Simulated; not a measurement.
An input for the program (Ca5Tl):

The input run.py:

```python
import json

import ase.io
import numpy as np

import dft as az

atoms = ase.io.read("POSCAR", format="vasp")
atoms.set_initial_magnetic_moments([[0.289, 0.289, 0.289], [-0.144, -0.144, -0.144], [0.289, 0.289, 0.289],
    [-0.144, -0.144, -0.144], [0.289, 0.289, 0.289], [0.0, 0.0, 0.0]])

calculation = (
    az.Crystal.from_ase(atoms)
    .calculation()
    .kpoints(0, 4, 4)
    .functional("revpbe", dispersion="d3bjatm")
    .pseudopotentials(kind="nc", accuracy="standard")
    .spin("noncollinear", soc=False)
    .occupations(method="fermi_dirac", width=0.05)
    .populations(orbitals="intrinsic")
    .forces()
    .stress()
    .band_table(publish=True)
)
outcome = calculation.run(threads=2, events_out="events.jsonl")

report = outcome.report
for line in open("events.jsonl"):
    event = json.loads(line)
    if event["event"] == "scf_iter":
        d = event["data"]
        print(f"SCF {d['iter']:3d}  HF = {d['harris_foulkes_ev']:.6f} eV  dr2 = {d['dr2_ev']:.2e} eV")
    elif event["event"] in ("relax_step", "md_step"):
        d = event["data"]
        print(f"{event['event']} {d['step']:3d}  E = {d['lagrangian_ev']:.6f} eV")
np.set_printoptions(precision=5, suppress=True, linewidth=110)
print("converged:", report["converged"], "after", report["n_iterations"], "iterations")
print(f"free energy {report['free_energy_ev']:.6f} eV, Fermi level {report['fermi_energy_ev']:.4f} eV")
for key in ("band_edges_ev", "magnetization_mub", "site_moments_mub", "site_moments_nc_mub", "forces_ev_ang",
                "stress_gpa"):
    if report.get(key) is not None:
        print(key, np.array(report[key]), sep="\n")
```

File POSCAR:

```
Ca5Tl
1.0
    6.1740181700      0.0000000000      0.0000000000
   -3.0870090900      5.3468565800      0.0000000000
    0.0000000000      0.0000000000      5.6364429000
Ca Tl
5 1
Direct
    0.0000000000      0.6678862600      0.0000000000
    0.3333333300      0.6666666700      0.5000000000
    0.6678862600      0.0000000000      0.0000000000
    0.6666666700      0.3333333300      0.5000000000
    0.3321137400      0.3321137400      0.0000000000
    0.0000000000      0.0000000000      0.5000000000
```

Potentials or basis: PseudoDojo standard.

Run with:

```console
$ python run.py
```

Task: What does the program do with it?

Result: The run stopped without a result. It printed:

Output:

```text
Traceback (most recent call last):
  File "run.py", line 25, in <module>
  [frames inside libraries left out]
dft.RefusalError: invalid value for `kpoints.mp_grid.grid`: each dimension must be in 1..=255
```

Timing: the run behind this (6 atoms in its input) lasted 1.1 s of wall time on 2 threads of Arm Neoverse V1. The host was shared, and the program was a development build.
